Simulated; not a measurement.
# Trial structures of LuSb: starts and ends

The calculation used DFT PBE, scalar-relativistic, plane waves, PAW. Settings: cutoff 420 eV, Γ-centred meshes spaced at most about 0.3 Å⁻¹, and about 0.25 Å⁻¹ or finer for metals (2π included), Gaussian smearing. No spin polarisation in the final relaxations.

Each guess was relaxed in cell and atoms at zero pressure, within the symmetry of its start. These are static total energies at zero pressure. Coordination counts Sb atoms around Lu (those within 1.25 times the shortest such distance or 1.15 times the sum of covalent radii, 1.27 where that leaves under three).

```json
{"guess": "1", "made from": "random cell", "start group": "P4/mmm", "V start (Å³/atom)": "50.0", "end group": "?", "V end (Å³/atom)": "?", "coordination at the end": "?", "gap on mesh (eV)": "?", "E over the lowest end (meV/atom)": "?"}
{"guess": "2", "made from": "EuAs type", "start group": "P-6m2", "V start (Å³/atom)": "28.3", "end group": "P6_3/mmc (anti-nickel arsenide)", "V end (Å³/atom)": "28.1", "coordination at the end": "Lu 6", "gap on mesh (eV)": "0", "E over the lowest end (meV/atom)": "0"}
{"guess": "3", "made from": "LuMg type", "start group": "Pm-3m", "V start (Å³/atom)": "34.2", "end group": "Pm-3m (caesium chloride)", "V end (Å³/atom)": "26.2", "coordination at the end": "Lu 8", "gap on mesh (eV)": "0", "E over the lowest end (meV/atom)": "157"}
{"guess": "4", "made from": "random cell", "start group": "P4/mmm", "V start (Å³/atom)": "26.1", "end group": "P4/mmm (tetragonally distorted caesium chloride)", "V end (Å³/atom)": "26.1", "coordination at the end": "Lu 8", "gap on mesh (eV)": "0", "E over the lowest end (meV/atom)": "156"}
```

Guess 1 as it starts:

```yaml
crystal:
  lattice:
    - [4.28223, 0.00000, 0.00000]
    - [0.00000, 4.28223, 0.00000]
    - [0.00000, 0.00000, 10.90741]
  atoms:
    - { symbol: Lu, position: [0.00000, 0.00000, 0.15398] }
    - { symbol: Lu, position: [0.00000, 0.00000, 0.84602] }
    - { symbol: Sb, position: [0.50000, 0.00000, 0.00000] }
    - { symbol: Sb, position: [0.00000, 0.50000, 0.00000] }
```

**Question.** Fill in the missing row: what does this guess relax into, and where does it rank?

**Answer.** It ends in space group P4/mmm (No. 123), with a = 4.586 Å, c = 7.508 Å, 39.5 Å³/atom and no gap. It lies 0.88 eV/atom over the lowest end, above guess 3 and so the highest of the set. Counting Sb atoms around Lu, this end has Lu 4 and the lowest (guess 2) has Lu 6.

```cif
data_structure
_symmetry_space_group_name_H-M 'P 1'
_symmetry_Int_Tables_number 1
_cell_length_a 4.5857
_cell_length_b 4.5857
_cell_length_c 7.5080
_cell_angle_alpha 90.000
_cell_angle_beta 90.000
_cell_angle_gamma 90.000
_cell_volume 157.89
loop_
_atom_site_label
_atom_site_type_symbol
_atom_site_fract_x
_atom_site_fract_y
_atom_site_fract_z
_atom_site_occupancy
Lu1 Lu 0.00000 0.00000 0.26736 1
Lu2 Lu 0.00000 0.00000 0.73264 1
Sb1 Sb 0.50000 0.00000 0.00000 1
Sb2 Sb 0.00000 0.50000 0.00000 1
```

The zero of energy is the elements' standard structures at the same level; no fitted shifts are applied.

**Question.** Is the lowest end bound against the elements?

**Answer.** Yes: its formation energy is −0.81 eV/atom. Whether it is stable depends on the other phases of the system, which aren't compared here.

The k mesh leaves some 4 meV/atom of noise in the energy of each metallic cell. Spin–orbit coupling, which can matter for Sb, is left out. Cells relaxed within their symmetry can be saddle points. A lower structure may well exist outside this small set. Some types were kept out of the candidates beforehand, so the set may lack a known form.

Timing: 4 of the runs behind this (PBE cell relaxation; inputs of 2 to 4 atoms) needed 49 s to 9.9 min of wall time each, on one thread of Arm Neoverse N1 or Intel Xeon Platinum 8259CL (Skylake/Cascade Lake). Launch command: `dft run input.yaml --threads 1 --pin off --max-ram 2560MiB --backend cpu --events-out ev --progress --plain --runs-dir out`. The hosts were shared, so the times are rough. The program was a development build.
